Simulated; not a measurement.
Which starts lead to the lowest AlO₅ cell?

Theory: DFT PBE, scalar-relativistic, plane waves, PAW. The screen uses 420 eV, coarse Γ-centred meshes (up to 0.6 Å⁻¹ on the start cell), Gaussian smearing of 0.2 eV, tolerances of 0.08 eV/Å and 0.8 GPa and 16 steps at most, with the symmetry of each start kept. No spin polarisation. Energies are free energies per atom, good to about 0.1 eV/atom between metallic cells, end volumes are rough, and groups of ends are read at 0.1 Å.

The candidates are structure types from databases with the species swapped, cells proposed by chemical analogy and random cells on Wyckoff sites, with guessed sizes.

```tsv
#	made from	sites	V start (Å³/atom)
1	random sites (P4/mmm)	Al 1a; O 4j, 1d	11.8
2	random sites (I4/mmm)	Al 2a; O 8g, 2b	12.1
3	random sites (P6/mmm)	Al 1b; O 4h, 1a	12.5
4	random sites (P-1)	Al 1g; O 1d, 1f, 2i, 1h	12.5
5	random sites (P-6m2)	Al 1b; O 2i, 2g, 1f	10.1
6	random sites (Cmm2)	Al 2a; O 2b, 4c, 4c	10.6
7	random sites (P6/mmm)	Al 1a; O 3g, 2e	10.3
8	random sites (P-1)	Al 1g; O 2i, 1f, 1c, 1d	10.9
9	random sites (P6/mmm)	Al 1b; O 3f, 2e	11.9
10	MgZn5 cell (Cm)	Al 2a; O 2a, 2a, 2a, 2a, 2a	10.8
11	random sites (C2)	Al 2a; O 2b, 4c, 4c	11.0
12	Nd5Mg cell (Amm2)	Al 2b; O 2a, 2a, 2a, 2b, 2b	12.9
13	random sites (P4mm)	Al 1b; O 2c, 2c, 1a	9.7
14	Pr5Mg cell (R32)	Al 3a; O 9e, 6c	12.5
15	random sites (P4/mmm)	Al 1d; O 4j, 1c	12.2
16	random sites (P-1)	Al 1h; O 1d, 1b, 1c, 1a, 1e	12.1
17	random sites (Cmmm)	Al 2b; O 4h, 2a, 4j	12.1
18	Eu5Mg cell (P-62m)	Al 1b; O 2d, 3f	13.5
19	random sites (C2/m)	Al 2c; O 8j, 2a	12.2
20	proposed by analogy (Immm)	Al 2a; O 8l, 2b	10.2
21	proposed by analogy (Pmmn)	Al 2b; O 2b, 2b, 2a, 2a, 2a	11.6
22	proposed by analogy (I4/m)	Al 2a; O 8h, 2b	9.7
23	random sites (R-3m)	Al 3a; O 9d, 6c	10.3
24	random sites (P6/mmm)	Al 1a; O 2d, 2c, 1b	10.3
25	DyNi5 cell (P6/mmm)	Al 1a; O 3g, 2c	10.5
```

Question: What does the screen give?

Answer: The lowest end has space group Pmmn (No. 59) and 13.4 Å³/atom; only candidate 21 reaches it. The lowest start before relaxing, candidate 21, is that one. 1 other end lies within 0.1 eV/atom of it, so the top isn't resolved yet.

```csv
#,E start (eV/atom),E end (eV/atom),end group,V end (Å³/atom),finished,same end as
21,0.12,0.00,Pmmn,13.4,yes,-
19,1.84,0.09,C2/m,11.1,stopped early,-
11,1.02,0.13,C2,12.5,stopped early,-
20,0.51,0.27,Immm,12.4,stopped early,-
4,1.65,0.34,C2/m,9.4,yes,-
5,1.83,0.41,P-6m2,10.9,stopped early,-
10,2.34,0.51,Cm,10.6,stopped early,-
3,2.19,0.55,P6/mmm,10.3,yes,-
23,2.06,0.65,R-3m,9.5,yes,-
22,1.47,0.67,I4/mmm,12.4,stopped early,-
12,2.52,0.74,Amm2,11.2,stopped early,-
6,2.12,0.74,Cmm2,10.1,stopped early,-
13,2.80,0.79,P4mm,8.4,stopped early,-
2,1.55,0.96,I4/mmm,8.8,yes,-
17,1.77,0.97,Cmmm,11.2,stopped early,-
8,1.82,1.01,P-1,10.1,stopped early,-
18,2.43,1.05,P-62m,10.3,stopped early,-
16,1.99,1.06,P-1,9.2,stopped early,-
15,1.23,1.10,P4/mmm,15.1,yes,-
24,1.44,1.14,P6/mmm,8.2,yes,-
14,2.17,1.27,R-3m,8.9,stopped early,-
25,2.27,1.37,P6/mmm,10.3,stopped early,-
1,1.91,1.68,P4/mmm,12.2,yes,-
9,2.58,1.79,P6/mmm,14.9,stopped early,-
7,3.13,1.87,P6/mmm,13.3,stopped early,-
```

Energies count from the lowest end; groups are read at 0.1 Å. Cells stopped early, at the step cap or the time limit, are upper bounds. Ends are matched loosely, so a merged end can be a slightly distorted copy, and ends listed apart can be strained forms of one structure.

Weakly bound directions are ill-defined at this level, which has no dispersion term (Pmmn, P6/mmm), and this can change margins and order among such cells. Where a cell ran without spin, a magnetic state wasn't ruled out. The runs shown took about 21 CPU minutes on Arm Neoverse V1, a shared host. Some types were kept out of the candidates beforehand, so the set may lack a known form.
